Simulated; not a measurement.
Molecular dynamics on a 2×2×2 supercell (16 atoms) of GaSb (CsCl type), relaxed with r2SCAN. Forces come from PBEsol in a PAW code: a Nosé-Hoover thermostat at fixed volume, 100 K, steps of 1 fs. Computed, non-magnetic; the trajectory is short and the cell small, so nothing here is a converged average. The structure comes from a prototype and may be hypothetical.

```yaml
crystal:
  lattice:
    - [7.1636369617, 0.0, 0.0]
    - [0.0, 7.1636369617, 0.0]
    - [0.0, 0.0, 7.1636369617]
  atoms:
    - { symbol: Ga, position: [0.0, 0.0, 0.0] }
    - { symbol: Sb, position: [0.25, 0.25, 0.25] }
    - { symbol: Ga, position: [0.0, 0.0, 0.5] }
    - { symbol: Sb, position: [0.25, 0.25, 0.75] }
    - { symbol: Ga, position: [0.0, 0.5, 0.0] }
    - { symbol: Sb, position: [0.25, 0.75, 0.25] }
    - { symbol: Ga, position: [0.0, 0.5, 0.5] }
    - { symbol: Sb, position: [0.25, 0.75, 0.75] }
    - { symbol: Ga, position: [0.5, 0.0, 0.0] }
    - { symbol: Sb, position: [0.75, 0.25, 0.25] }
    - { symbol: Ga, position: [0.5, 0.0, 0.5] }
    - { symbol: Sb, position: [0.75, 0.25, 0.75] }
    - { symbol: Ga, position: [0.5, 0.5, 0.0] }
    - { symbol: Sb, position: [0.75, 0.75, 0.25] }
    - { symbol: Ga, position: [0.5, 0.5, 0.5] }
    - { symbol: Sb, position: [0.75, 0.75, 0.75] }
kpoints:
  mp_grid: { grid: [2, 2, 2] }
hamiltonian:
  xc: pbesol
scf:
  occupations: { method: fermi_dirac, width: 0.02 }
md:
  ensemble: nvt_nose_hoover
  temperature: 100
  timestep: 1.0
  n_steps: 40
  initial_velocities: maxwell_boltzmann
  seed: 5045
```

Command: `dft run input.yaml --threads 4 --pin off --max-ram 3686MiB --backend cpu --events-out ev --progress --plain --runs-dir out`. Wall time 2.6 min on 4 threads of Arm Neoverse V1, on a shared host; peak host memory 1.6 GiB.

| step | t (fs) | T (K) | free energy F from step 0 (meV/atom) | kinetic energy (meV/atom) | largest force (eV/Å) |
| --- | --- | --- | --- | --- | --- |
| 0 | 0 | 100 | 0.0 | 12.1 | 0.00 |
| 1 | 1 | 100 | 0.0 | 12.1 | 0.01 |
| 2 | 2 | 100 | 0.0 | 12.1 | 0.01 |
| 3 | 3 | 100 | 0.0 | 12.1 | 0.02 |
| 4 | 4 | 100 | 0.0 | 12.1 | 0.03 |
| 5 | 5 | 100 | 0.0 | 12.1 | 0.03 |
| 6 | 6 | 100 | 0.0 | 12.1 | 0.04 |
| 7 | 7 | 100 | 0.0 | 12.1 | 0.05 |
| 8 | 8 | 100 | 0.1 | 12.1 | 0.05 |
| 9 | 9 | 99 | 0.1 | 12.0 | 0.06 |
| 10 | 10 | 99 | 0.1 | 12.0 | 0.07 |
| 11 | 11 | 99 | 0.1 | 12.0 | 0.07 |
| 12 | 12 | 99 | 0.1 | 12.0 | 0.08 |
| 13 | 13 | 99 | 0.1 | 12.0 | 0.09 |
| 14 | 14 | 99 | 0.2 | 11.9 | 0.09 |
| 15 | 15 | 98 | 0.2 | 11.9 | 0.10 |
| 16 | 16 | 98 | 0.2 | 11.9 | 0.10 |
| 17 | 17 | 98 | 0.2 | 11.9 | 0.11 |
| 18 | 18 | 98 | 0.3 | 11.8 | 0.12 |
| 19 | 19 | 98 | 0.3 | 11.8 | 0.12 |
| 20 | 20 | 97 | 0.3 | 11.8 | 0.13 |
| 21 | 21 | 97 | 0.4 | 11.8 | 0.13 |
| 22 | 22 | 97 | 0.4 | 11.7 | 0.14 |
| 23 | 23 | 96 | 0.4 | 11.7 | 0.14 |
| 24 | 24 | 96 | 0.5 | 11.7 | 0.15 |
| 25 | 25 | 96 | 0.5 | 11.6 | 0.15 |
| 26 | 26 | 96 | 0.5 | 11.6 | 0.16 |
| 27 | 27 | 95 | 0.6 | 11.6 | 0.16 |
| 28 | 28 | 95 | 0.6 | 11.5 | 0.17 |
| 29 | 29 | 95 | 0.7 | 11.5 | 0.17 |
| 30 | 30 | 94 | 0.7 | 11.4 | 0.18 |
| 31 | 31 | 94 | 0.7 | 11.4 | 0.18 |
| 32 | 32 | 94 | 0.8 | 11.4 | 0.19 |
| 33 | 33 | 93 | 0.8 | 11.3 | 0.19 |
| 34 | 34 | 93 | 0.9 | 11.3 | 0.20 |
| 35 | 35 | 93 | 0.9 | 11.2 | 0.20 |
| 36 | 36 | 92 | 0.9 | 11.2 | 0.21 |
| 37 | 37 | 92 | 1.0 | 11.2 | 0.21 |
| 38 | 38 | 92 | 1.0 | 11.1 | 0.21 |
| 39 | 39 | 91 | 1.1 | 11.1 | 0.22 |
| 40 | 40 | 91 | 1.1 | 11.0 | 0.22 |

The temperature goes from 100 K to 91 K in 40 fs. By the last step the atoms have moved 0.06 Å in the root mean square, the drift of the whole cell taken out, 0.09 Å at most.

Positions (Å) and forces (eV/Å) at step 40:
```
Ga   0.037  -0.011   0.042    -0.056  -0.044  -0.017
Sb   1.762   1.773   1.787    -0.057   0.033  -0.002
Ga  -0.038   0.043   3.585     0.091  -0.077  -0.029
Sb   1.765   1.752   5.399     0.021  -0.082   0.003
Ga  -0.019   3.618   0.029     0.018   0.022  -0.011
Sb   1.810   5.392   1.754    -0.124   0.031   0.047
Ga  -0.018   3.570   3.568     0.035   0.002  -0.028
Sb   1.788   5.329   5.364    -0.157   0.157   0.003
Ga   3.528  -0.049  -0.034     0.098   0.005  -0.020
Sb   5.336   1.769   1.732     0.097  -0.004  -0.071
Ga   3.645   0.056   3.543    -0.105  -0.013   0.065
Sb   5.440   1.792   5.421    -0.071  -0.003   0.054
Ga   3.518   3.581  -0.037     0.078  -0.007   0.028
Sb   5.396   5.355   1.811     0.083   0.025  -0.186
Ga   3.575   3.633   3.645     0.016  -0.047  -0.026
Sb   5.414   5.428   5.378     0.033   0.002   0.190
```
